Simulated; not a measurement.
Method: DFT PBE, scalar-relativistic, plane waves, PAW. Settings: cutoff 420 eV, Γ-centred meshes spaced at most about 0.3 Å⁻¹, and about 0.25 Å⁻¹ or finer for metals (2π included), Gaussian smearing. Spin is collinear.

These are static total energies at zero pressure.

Two forms of Co3Si4Ru were relaxed alike.

A. (parallel moments up to 0.7 μB)

```yaml
crystal:
  lattice:
    - [-2.83953, 2.83953, 2.83953]
    - [2.83953, -2.83953, 2.83953]
    - [2.83953, 2.83953, -2.83953]
  atoms:
    - { symbol: Si, position: [0.00000, 0.50000, 0.00000] }
    - { symbol: Si, position: [0.50000, 0.50000, 0.50000] }
    - { symbol: Si, position: [0.00000, 0.00000, 0.50000] }
    - { symbol: Si, position: [0.50000, 0.00000, 0.00000] }
    - { symbol: Co, position: [0.50000, 0.00000, 0.50000] }
    - { symbol: Co, position: [0.50000, 0.50000, 0.00000] }
    - { symbol: Co, position: [0.00000, 0.50000, 0.50000] }
    - { symbol: Ru, position: [0.00000, 0.00000, 0.00000] }
```

B. (parallel moments up to 0.4 μB)

```yaml
crystal:
  lattice:
    - [2.86357, 0.00000, 0.00000]
    - [0.00000, 2.86357, 0.00000]
    - [0.00000, 0.00000, 11.00033]
  atoms:
    - { symbol: Si, position: [0.50000, 0.50000, 0.86378] }
    - { symbol: Si, position: [0.50000, 0.50000, 0.13622] }
    - { symbol: Si, position: [0.50000, 0.50000, 0.37825] }
    - { symbol: Si, position: [0.50000, 0.50000, 0.62175] }
    - { symbol: Ru, position: [0.00000, 0.00000, 0.00000] }
    - { symbol: Co, position: [0.00000, 0.00000, 0.74377] }
    - { symbol: Co, position: [0.00000, 0.00000, 0.25623] }
    - { symbol: Co, position: [0.00000, 0.00000, 0.50000] }
```

Question: Which placement of the atoms is lower in energy, and by how much?

Answer: B is lower, by 40 meV/atom. The two share one framework of sites and differ in which element sits where. A has space group Im-3m (No. 229), 11.4 Å³/atom and no gap on its mesh; B has space group P4/mmm (No. 123), 11.3 Å³/atom and no gap. Counting Si atoms around Co and Ru (those within 1.25 times the shortest such distance or 1.15 times the sum of covalent radii, 1.27 where that leaves under three), A and B both have Co 8, Ru 8. Both come from invented guesses.

Another magnetic order may lie lower. Cells relaxed within their symmetry can be saddle points.
